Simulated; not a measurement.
**Pressure against volume in ZnTe₃P₂Pt**

The structure comes from a generated guess, relaxed at this level; another structure or a mixture of phases may lie lower.

Computed with an electronic-structure code, DFT PBE, scalar-relativistic, plane waves, PAW. Settings of the last relaxation (7-atom cell): 420 eV, 8×8×4 k points, Gaussian smearing of 0.10 eV, no spin polarisation.

```
CELL_PARAMETERS angstrom
4.02319 0.00000 0.00000
0.00000 4.02319 0.00000
0.00000 0.00000 10.31384
ATOMIC_POSITIONS crystal
Zn 0.50000 0.50000 0.00000
Te 0.00000 0.00000 0.24223
Te 0.00000 0.00000 0.75777
Te 0.50000 0.50000 0.50000
P 0.50000 0.50000 0.77399
P 0.50000 0.50000 0.22601
Pt 0.00000 0.00000 0.50000
```

The cell was set to several volumes, with shape and atoms relaxed at each where symmetry leaves them free. Pressure is positive in compression, and energies count from the lowest row. No row has a gap on its mesh.

```csv
row,V (Å³/atom),P (GPa),ΔE (meV/atom)
1,20.987,10.49,82.4
2,21.702,?,?
3,22.418,4.31,18.0
4,23.133,1.97,4.2
5,23.849,0.01,0.0
6,24.564,-1.61,3.9
7,25.280,-2.96,14.4
8,26.233,-4.46,36.7
```

Problem. Find B = −V·ΔP/ΔV from rows 4 and 6 and from rows 1 and 3, and from the two its slope B′ and its value B0 at zero pressure.

Solution. Rows 4 and 6 give −(23.133 + 24.564)/2 × (-1.61 − (1.97))/(24.564 − 23.133) = 59.7 GPa at a mean pressure of 0.18 GPa. Rows 1 and 3 give −(20.987 + 22.418)/2 × (4.31 − (10.49))/(22.418 − 20.987) = 93.7 GPa at a mean pressure of 7.40 GPa. So B′ = (93.7 − 59.7)/(7.40 − (0.18)) = 4.71 and B0 = 59.7 − 4.71 × (0.18) = 58.9 GPa. A third-order Birch–Murnaghan fit to all the energies gives B0 = 59.5 GPa and B′ = 5.1.

Problem. Estimate the pressure and energy of row 2.

Solution. From row 5, V0 = 23.849 × (1 + (0.01)/58.9) = 23.853 Å³/atom. Murnaghan's form P = (B0/B′)·[(V0/V)^B′ − 1] gives (58.9/4.71) × [(23.853/21.702)^4.71 − 1] = 7.01 GPa; the computed pressure is 7.12 GPa, so the estimate is off by -0.11 GPa. The work of compression from row 3, with the mean of the two pressures, gives ΔE = 18.0 + (7.01 + 4.31)/2 × (22.418 − 21.702)/160.2 × 1000 = 43.3 meV/atom (1 eV/Å³ = 160.2 GPa); the computed value is 43.3 meV/atom.

These runs have no spin–orbit coupling, which can matter for Pt and Te. All volumes keep the k mesh of the relaxed cell. A later test with randomly moved atoms came back to the same energy, though modes that don't fit the test's cell weren't probed.

Wall time of the runs with 7 atoms in the input, where recorded: PBE cell relaxation (2 runs), 1.9 to 5.1 min each; PBE fixed-volume relaxation (7 runs), 3.9 to 4.5 min each. They ran on one thread of Intel Xeon at 2.5 GHz (Skylake/Cascade Lake). Launch command: `dft run input.yaml --threads 1 --pin off --max-ram 2560MiB --backend cpu --events-out ev --progress --plain --runs-dir out`. The times give a sense of scale, and aren't a controlled comparison. The hosts were shared, and the program was a development build.
